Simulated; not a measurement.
An input:

```yaml
crystal:
  lattice:
    - [14.0, 0.0, 0.0]
    - [0.0, 14.4, 0.0]
    - [0.0, 0.0, 14.8]
  atoms:
    - { symbol: Pt, position: [0.5, 0.5, 0.5], spin: 2.0 }
  symmetry: { detect: false, time_reversal: true }
hamiltonian:
  xc: pbe
  pseudopotentials:
    kind: paw
    paw:
      Pt: "pseudopotentials/Pt.paw"
basis:
  ecutwfc: 420
  fft_grid_basis: typed
kpoints:
  mp_grid: { grid: [1, 1, 1], shift: [0, 0, 0] }
magnetization:
  spin_polarized: true
scf:
  occupations: { method: fermi_dirac, width: 0.01 }
output:
  write_density: true
  write_potential: true
  elf: true
  volumetric_format: npy
```

Terminal output

```
Engine: dft, aarch64-unknown-linux-gnu
Pseudopotentials: kind: paw
Pseudopotential: Pt, paw, valence charge 18, recommended cutoff 420 eV (normal) 
Functional definition: PBE
  parameter kappa = 0.804
  parameter beta = 0.06672455060314922
  exchange = pbe_x(kappa = kappa, mu = beta*pi^2/3)
  correlation = pbe_c(beta = beta)
Crystal: 1 atoms, lattice volume = 2983.680 Å³
Basis set: ecut = 420 eV, 58327 PW (Γ)
Bands: 14, of which v1, the nominal top of the filled ones, is band 9 counted from 1 (8 counted from 0)
Symmetry: 1 space group operations
k-points: 1
Non-local potential: Pt, projectors of the file, l = 0: 3, l = 1: 2, l = 2: 2, l = 3: 1
PAW form: soft (Blöchl's): semilocal exchange-correlation on the pseudo side does not see the compensation charge
PAW one-centre angular grid: Pt, 590 points (default); XC on 64 Gauss nodes
Initial density: superposition of atomic densities (neutral atoms: chi_scale 0, normalization atom)
Starting moments: Σ|m| = 2 μB on 1 of 1 site
Initial wavefunctions: pseudopotential atomic-orbital guess
Functional: x = pbe(κ = 0.804, μ = 0.2195149727645171), c = pbe(β = 0.06672455060314922)
iter 1 solved again at ethr=3.06e-6 eV; its pass at ethr=3.10e-3 eV (dr2=5.51e-4 eV) is discarded
SCF iter   1: F=—  HF=-12517.409956 eV  |F-HF|=—  |Δ(HF+E_count)|=         —  Δρ=2.65e-4 (↑2.35e-4 ↓2.65e-4)  dr2=5.66e-4  dr2_m=1.63e-3  M=2.000 μB ∫|m|=2.001 μB  β_m=0.65  ethr=3.06e-6  ⟨swp⟩=3.0  Hψ=254  notcnv=0
Mixer restart at iter 1: flushing history
spin=Collinear: Resta preconditioning applied to the charge; magnetization (m = ρ↑ − ρ↓) channel mixes plain (no charge-response kernel on spin).
SCF iter   2: F=—  HF=-12517.409602 eV  |F-HF|=—  |Δ(HF+E_count)|=   3.54e-4  Δρ=1.52e-4 (↑1.52e-4 ↓7.60e-5)  dr2=1.80e-4  dr2_m=3.47e-4  M=2.000 μB ∫|m|=2.001 μB  β_m=0.63  ethr=3.06e-6  ⟨swp⟩=3.0  Hψ=55  notcnv=0
SCF iter   3: F=—  HF=-12517.541477 eV  |F-HF|=—  |Δ(HF+E_count)|=         —  Δρ=4.33e-3 (↑1.44e-5 ↓4.33e-3)  dr2=1.10e-1  dr2_m=1.28e-1  M=2.000 μB ∫|m|=2.002 μB  β_m=1.00  ethr=9.98e-7  ⟨swp⟩=2.5  Hψ=57  notcnv=0  κ⁻¹=1.0e0(r=1)
SCF iter   4: F=—  HF=-12517.486659 eV  |F-HF|=—  |Δ(HF+E_count)|=   5.48e-2  Δρ=2.46e-4 (↑2.46e-4 ↓1.01e-4)  dr2=2.07e-4  dr2_m=7.32e-4  M=2.000 μB ∫|m|=2.005 μB  β_m=0.63  ethr=2.78e-4  ⟨swp⟩=2.5  Hψ=53  notcnv=0
SCF iter   5: F=—  HF=-12517.487264 eV  |F-HF|=—  |Δ(HF+E_count)|=   6.06e-4  Δρ=9.98e-5 (↑9.98e-5 ↓4.69e-5)  dr2=2.55e-5  dr2_m=1.36e-4  M=2.000 μB ∫|m|=2.005 μB  β_m=0.81  ethr=1.15e-6  ⟨swp⟩=2.5  Hψ=71  notcnv=0  defer=1
SCF iter   6: F=—  HF=-12517.487390 eV  |F-HF|=—  |Δ(HF+E_count)|=   1.25e-4  Δρ=2.78e-5 (↑2.78e-5 ↓1.45e-5)  dr2=2.11e-5  dr2_m=7.11e-6  M=2.000 μB ∫|m|=2.005 μB  β_m=0.66  ethr=1.42e-7  ⟨swp⟩=2.0  Hψ=47  notcnv=0  defer=1
SCF iter   7: F=—  HF=-12517.487393 eV  |F-HF|=—  |Δ(HF+E_count)|=   3.10e-6  Δρ=2.96e-6 (↑2.96e-6 ↓2.04e-6)  dr2=1.83e-7  dr2_m=1.28e-7  M=2.000 μB ∫|m|=2.005 μB  β_m=0.76  ethr=1.17e-7  ⟨swp⟩=2.5  Hψ=43  notcnv=0  defer=1
SCF iter   8: F=—  HF=-12517.487393 eV  |F-HF|=—  |Δ(HF+E_count)|=   1.14e-7  Δρ=3.42e-7 (↑3.29e-7 ↓3.42e-7)  dr2=2.42e-9  dr2_m=2.19e-9  M=2.000 μB ∫|m|=2.005 μB  β_m=0.77  ethr=1.02e-9  ⟨swp⟩=2.0  Hψ=43  notcnv=0  defer=1
SCF iter   9: F=—  HF=-12517.487393 eV  |F-HF|=—  |Δ(HF+E_count)|=   5.74e-9  Δρ=3.51e-7 (↑4.76e-8 ↓3.51e-7)  dr2=1.38e-9  dr2_m=9.97e-10  M=2.000 μB ∫|m|=2.005 μB  β_m=0.89  ethr=1.35e-11  ⟨swp⟩=2.0  Hψ=47  notcnv=0  defer=1
SCF iter  10: F=—  HF=-12517.487393 eV  |F-HF|=—  |Δ(HF+E_count)|=   1.34e-9  Δρ=3.05e-7 (↑5.19e-8 ↓3.05e-7)  dr2=1.01e-9  dr2_m=7.05e-10  M=2.000 μB ∫|m|=2.005 μB  β_m=0.94  ethr=7.67e-12  ⟨swp⟩=2.5  Hψ=47  notcnv=0  defer=1
SCF iter  11: F=—  HF=-12517.487393 eV  |F-HF|=—  |Δ(HF+E_count)|=   1.81e-9  Δρ=2.93e-7 (↑4.31e-8 ↓2.93e-7)  dr2=1.31e-9  dr2_m=6.08e-10  M=2.000 μB ∫|m|=2.005 μB  β_m=0.97  ethr=5.61e-12  ⟨swp⟩=2.0  Hψ=47  notcnv=0  defer=1
SCF iter  12: F=—  HF=-12517.487393 eV  |F-HF|=—  |Δ(HF+E_count)|=   1.66e-9  Δρ=2.58e-7 (↑3.43e-8 ↓2.58e-7)  dr2=1.01e-9  dr2_m=4.67e-10  M=2.000 μB ∫|m|=2.005 μB  β_m=0.99  ethr=5.61e-12  ⟨swp⟩=2.0  Hψ=47  notcnv=0  defer=1
SCF iter  13: F=-12517.487393 eV  HF=-12517.487393 eV  |F-HF|=5.23e-9  |Δ(HF+E_count)|=   3.47e-9  Δρ=1.74e-6 (↑2.35e-8 ↓1.74e-6)  dr2=3.25e-8  dr2_m=2.08e-8  M=2.000 μB ∫|m|=2.005 μB  ethr=5.60e-12  ⟨swp⟩=3.5  Hψ=106  notcnv=0
SCF 1 converged in 13 iterations: F = -12517.487393 eV  dr2 = 3.25e-8
iteration 13: the least curvature of the free energy that was read at this close is 0.002 (0.110 in the run's own bands): near zero (its residual is 0.003), and the free energy falls along no way that was tried (none was if the reading's last walks met no value under 0.05)
smearing (spin ↓): bands 7 to 8 share 1.000 electrons (bands counted from 0; each is filled to between 0.4999 and 0.5001 of a full level; at each k-point the levels lie within 7.4e-6 eV, against a smearing width of 0.0100 eV). The entropy term TS of this state is 0.0139 eV
WARN: The output density's exchange-correlation potential varies sharply where the density is thin. Do not read a vacuum level from v_tot or v_xc, or from such a field of the output density. On a cell that repeats whose density bears no net charge and no dipole along the vacuum's axis use v_es (v_loc + v_h of the components); under efield.dipole_correction with no amplitude use v_es + v_field, which holds any external_charges[].barrier, or the levels of the report's work_function block, which leave it out; under a non-zero efield.amplitude the vacuum is tilted and has no level; on a cell that repeats and bears such a dipole with no correction it is tilted too, and efield.dipole_correction with no amplitude gives each side of its ramp a level where efield: is served; in a cell that repeats whose density bears a net charge (total_charge, or a fill off its count) it is curved and has none; of a slab under crystal.periodic whose density bears no net charge use v_es, which has a level on each side, short of where the two are joined; of another it falls or rises all the way out and has none; of a slab beside external_charges read slab_vacuum_level instead, which it has where they leave it neutral. The grid or the basis barely resolves most such structure, and the values can differ between equally converged runs; as a rule a tighter scf.convergence.dr2_threshold does not remove it. Where the density itself ripples (under the LDA too) a higher basis.ecutwfc lessens it. The files hold the spikes' plane waves up to the density's cutoff. Files: v_tot_of_output_density and the like, and their columns of v_z.tsv (output.write_potential); v_xc_of_output_density and the like, and their columns of v_comp_z.tsv (output.write_potential_components). Measured: with its Gaussian average of σ = 0.25 Å subtracted twice, the exchange-correlation potential is over 0.1 eV at 6316 of the grid points where the equally averaged density (valence and model cores) is under 1e-3 e/Å³, and 2.75 eV at the most among them, at an averaged density of 3.8e-4 e/Å³. The input density's (outcome.potential() and, of a run that writes arrays, v_tot and v_xc) is over 0.1 eV, so measured, at 6293 points of its own thin density, 2.75 eV at the most. See output.write_potential in the manual, Limitations
SCF converged after 13 iterations
Magnetization: 2.0000 μB (10.0000 up, 8.0000 down)
Absolute magnetization: 2.0027 μB (∫|ρ↑−ρ↓|, with the PAW one-centre terms)
Spin contamination: 0.0006 ħ² per cell (⟨S²⟩ above its minimum at these occupations)
Per-site moments (μB) at R_I (Å): [(1.9999905593758855, 5.775)]
Free energy (F): -12517.487393 eV
Harris-Foulkes:  -12517.487393 eV  (|F-HF|=5.23e-9)
Internal energy: -12517.473530 eV  (E = F + TS)
E sigma→0 (E₀):  -12517.480462 eV
Entropy (-TS):   -0.013863 eV (-13.863 meV/atom)
Fermi energy:    -5.278873 eV
--- Per-component energies (eV) ---
  E_band       = -597.072169
  E_kinetic    = 637.893680
  E_local      = -5523.574738  (includes V_loc(G=0)·N_el)
  E_nonlocal   = 205.151349
  E_hartree    = 2335.200651
  E_xc         = -256.626071
  E_vxc        = -295.385650  (∫ρ·V_xc dr)
  E_paw        = -9456.130084  (= ΣΔE_a)
  E_vpaw       = -291.558222  (= ΣTr[D̂ρ^β])
  E_aug_tail   = 0.000201  (compensation charges beyond the density's cutoff)
  E_ewald      = -459.388518
  E_smearing   = -0.013863  (= −TS)
  E_closure    = 0.000000  (closes the sum)
  Σ components = -12517.487393   (vs F -12517.487393, Δ=0.00e0)
--- Band table (eV) ---
  k-point 0 ↑: bands = ["-101.6701", "-56.0263", "-56.0261", "-56.0261", "-6.6025", "-6.6023", "-6.2127", "-6.2126", "-6.2126", "-5.9315", "-0.9399", "-0.9389", "-0.9375", "-0.0390"]
  k-point 0 ↓: bands = ["-101.2161", "-55.4366", "-55.4366", "-55.4365", "-5.5816", "-5.5816", "-5.5815", "-5.2789", "-5.2789", "-4.9129", "-0.2876", "-0.2848", "-0.2813", "0.0880"]
```

Launched by

```sh
dft run input.yaml --threads 4 --pin off --max-ram 8192MiB --backend cpu --events-out ev --progress --plain --runs-dir out
```

On 4 threads of Arm Neoverse V2 (shared host) this took about 35 s of wall time and 130 s of CPU time, with 1.6 GiB at the peak.
